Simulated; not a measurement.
Level of theory: DFT PBE, scalar-relativistic, plane waves, PAW. All cells share a 420 eV cutoff and Γ-centred k meshes spaced at most about 0.3 Å⁻¹ (about 0.25 or finer for metals, 2π included). No spin polarisation.

Temperature and zero-point effects are left out.

Two forms of In4S3 were relaxed alike.

A.

```cif
data_structure
_symmetry_space_group_name_H-M 'P-6m2'
_symmetry_Int_Tables_number 187
_cell_length_a 3.9000
_cell_length_b 3.9000
_cell_length_c 16.4695
_cell_angle_alpha 90.000
_cell_angle_beta 90.000
_cell_angle_gamma 120.000
_cell_volume 216.94
loop_
_atom_site_label
_atom_site_type_symbol
_atom_site_symmetry_multiplicity
_atom_site_Wyckoff_symbol
_atom_site_fract_x
_atom_site_fract_y
_atom_site_fract_z
_atom_site_occupancy
In1 In 2 i 0.66667 0.33333 0.91409 1
In2 In 2 h 0.33333 0.66667 0.60929 1
S1 S 2 g 0.00000 0.00000 0.84166 1
S2 S 1 f 0.66667 0.33333 0.50000 1
```

B.

```cif
data_structure
_symmetry_space_group_name_H-M 'R-3m:H'
_symmetry_Int_Tables_number 166
_cell_length_a 4.0051
_cell_length_b 4.0051
_cell_length_c 37.5143
_cell_angle_alpha 90.000
_cell_angle_beta 90.000
_cell_angle_gamma 120.000
_cell_volume 521.14
loop_
_atom_site_label
_atom_site_type_symbol
_atom_site_symmetry_multiplicity
_atom_site_Wyckoff_symbol
_atom_site_fract_x
_atom_site_fract_y
_atom_site_fract_z
_atom_site_occupancy
In1 In 6 c 0.33333 0.66667 0.80329 1
In2 In 6 c 0.00000 0.00000 0.71121 1
S1 S 6 c 0.66667 0.33333 0.76496 1
S2 S 3 a 0.00000 0.00000 0.00000 1
```

Question: Which form is favoured at zero pressure, and by what margin per atom?

Answer: A is lower, by 41 meV/atom. A has space group P-6m2 (No. 187), 31.0 Å³/atom and a gap of 0.05 eV on its mesh; B has space group R-3m (No. 166), 24.8 Å³/atom and no gap. Counting S atoms around In (those within 1.25 times the shortest such distance or 1.15 times the sum of covalent radii; a slash parts the counts of unlike sites), A has In 3 and B has In 3/6. In A, around In on its first site lie 3 S at 2.55 Å and 1 In at 2.83 Å; In on its second site is surrounded by 3 S at 2.88 Å; around S on a site of symmetry 3m lie 3 In at 2.55 Å; 1 more site not described. In B, In on its first site is surrounded by 3 S at 2.72 Å and 3 In at 3.23 Å; In on its second site is surrounded by 3 S at 2.85 Å and 3 S at 3.07 Å; around S on a site of symmetry 3m lie 3 In at 2.72 Å and 3 In at 3.07 Å; 1 more site not described. Both come from invented guesses.

Weakly bound directions are ill-defined at this level, which has no dispersion term (P-6m2), and this can change margins and order among such cells. Cells relaxed within their symmetry can be saddle points.
